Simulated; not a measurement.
# KAu5: the cost of one run

Method: DFT PBE, scalar-relativistic, plane waves, PAW.

## 1. The system as given

It takes space group P6/mmm (No. 191, hexagonal). The conventional cell has a = 5.663 Å, b = 5.663 Å, c = 4.483 Å, α = 90.00°, β = 90.00°, γ = 120.00°. K (site symmetry 6/mmm) has 18 Au at 3.27 to 3.61 Å as nearest neighbours. Au (site symmetry mmm) is surrounded by 8 Au at 2.77 to 2.83 Å. Au (site symmetry -6m2) is surrounded by 6 Au at 2.77 Å.

Coordinates:

```cif
data_structure
_symmetry_space_group_name_H-M 'P 1'
_symmetry_Int_Tables_number 1
_cell_length_a 5.6630
_cell_length_b 5.6630
_cell_length_c 4.4830
_cell_angle_alpha 90.000
_cell_angle_beta 90.000
_cell_angle_gamma 120.000
_cell_volume 124.51
loop_
_atom_site_label
_atom_site_type_symbol
_atom_site_fract_x
_atom_site_fract_y
_atom_site_fract_z
_atom_site_occupancy
K1 K 0.00000 0.00000 0.00000 1
Au1 Au 0.50000 0.00000 0.50000 1
Au2 Au 0.50000 0.50000 0.50000 1
Au3 Au 0.00000 0.50000 0.50000 1
Au4 Au 0.33333 0.66667 0.00000 1
Au5 Au 0.66667 0.33333 0.00000 1
```

This is candidate A: structure reported for this formula (P6/mmm, No. 191).

(A quick probe on a coarse mesh, which set the mesh and smearing, is not shown.)

## 3. Rough relaxation on the coarse mesh (candidate A)

Input file input.yaml:

```yaml
crystal:
  lattice:
    - [5.6629991939, 0.0, 0.0]
    - [-2.8314995969, 4.9043011635, 0.0]
    - [0.0, 0.0, 4.483]
  atoms:
    - { symbol: K, position: [0.0, 0.0, 0.0] }
    - { symbol: Au, position: [0.5, 0.0, 0.5] }
    - { symbol: Au, position: [0.5, 0.5, 0.5] }
    - { symbol: Au, position: [0.0, 0.5, 0.5] }
    - { symbol: Au, position: [0.3333333333, 0.6666666667, 0.0] }
    - { symbol: Au, position: [0.6666666667, 0.3333333333, 0.0] }
basis:
  ecutwfc: 420
kpoints:
  mp_grid: { grid: [6, 6, 4] }
hamiltonian:
  xc: pbe
scf:
  occupations: { method: gaussian, width: 0.1 }
  lower_state_search: "off"
output:
  forces: true
  stress: true
  eigenvalues: true
relax:
  adjacent_minimum: "off"
  f_tol: 0.04
  max_steps: 70
  cell: { stress_tol: 0.4 }
```

Launch:

```
dft run input.yaml --threads 1 --pin off --max-ram 2560MiB --backend cpu --events-out ev --progress --plain --runs-dir out
```

What time and memory should one allow on 1 thread of Arm Neoverse V2, shared host?

About 49 s, with a peak of 0.44 GiB.
